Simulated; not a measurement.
A relaxed cell of Ga₃BSb₂ is given with its symmetry left out. The cell was found from a structure generator's guess, not taken from experiment.

Theory: DFT PBE, scalar-relativistic, plane waves, PAW. Cutoff 420 eV, Γ-centred mesh, Gaussian smearing, no spin polarisation.

```
CELL_PARAMETERS angstrom
3.85966 0.00000 0.00000
-1.92983 3.34256 0.00000
0.00000 0.00000 11.03434
ATOMIC_POSITIONS crystal
Ga 0.00000 0.00000 0.23610
Ga 0.66667 0.33333 0.63484
Ga 0.33333 0.66667 0.85320
B 0.33333 0.66667 0.66545
Sb 0.00000 0.00000 0.99416
Sb 0.66667 0.33333 0.36625
```

Energies over the elements count from the elements' standard structures at the same level, with no fitted energy shifts.

Q: What space group does it have?

A: P3m1 (No. 156). Conventional cell: a = 3.860 Å, c = 11.034 Å. Ga on its first site has 4 Sb at 2.65–2.67 Å; around Ga on its second site lie 3 B at 2.25 Å and 1 Sb at 2.96 Å; B is surrounded by 1 Ga at 2.07 Å and 3 Ga at 2.25 Å; Sb on its first site has 4 Ga at 2.67–2.72 Å; 2 more sites not described.

Q: How far does it lie from the elements in energy?

A: +0.32 eV/atom. It can't be a ground state, since the elements alone are lower.

Q: Is it a metal?

A: Yes, bands cross the Fermi level on the 12×12×4 mesh.

Q: From what recipe could a structure generator have reached it?

A: One such recipe: species swapped into a database cell of MnHg2Te3 (P3m1, No. 156). Other recipes can lead to the same cell.

The last run used a 12×12×4 mesh (in the run's order of axes) for its 6-atom cell and Gaussian smearing of 0.10 eV. Spin–orbit coupling, which can matter for Sb, is left out. Symmetry constrained the relaxation, so the result can be a saddle point. Another cell of the same search, in P3m1, lies 75 meV/atom lower, so this cell isn't the stable form at this level.

Time and hardware: 3 of the runs behind this (PBE cell relaxation; inputs of 6 atoms) took 2.5 to 8.6 min of wall time each, on one thread of Intel Xeon at 2.5 GHz (Skylake/Cascade Lake). Launch command: `dft run input.yaml --threads 1 --pin off --max-ram 2560MiB --backend cpu --events-out ev --progress --plain --runs-dir out`. The hosts were shared with other jobs. The program was a development build.
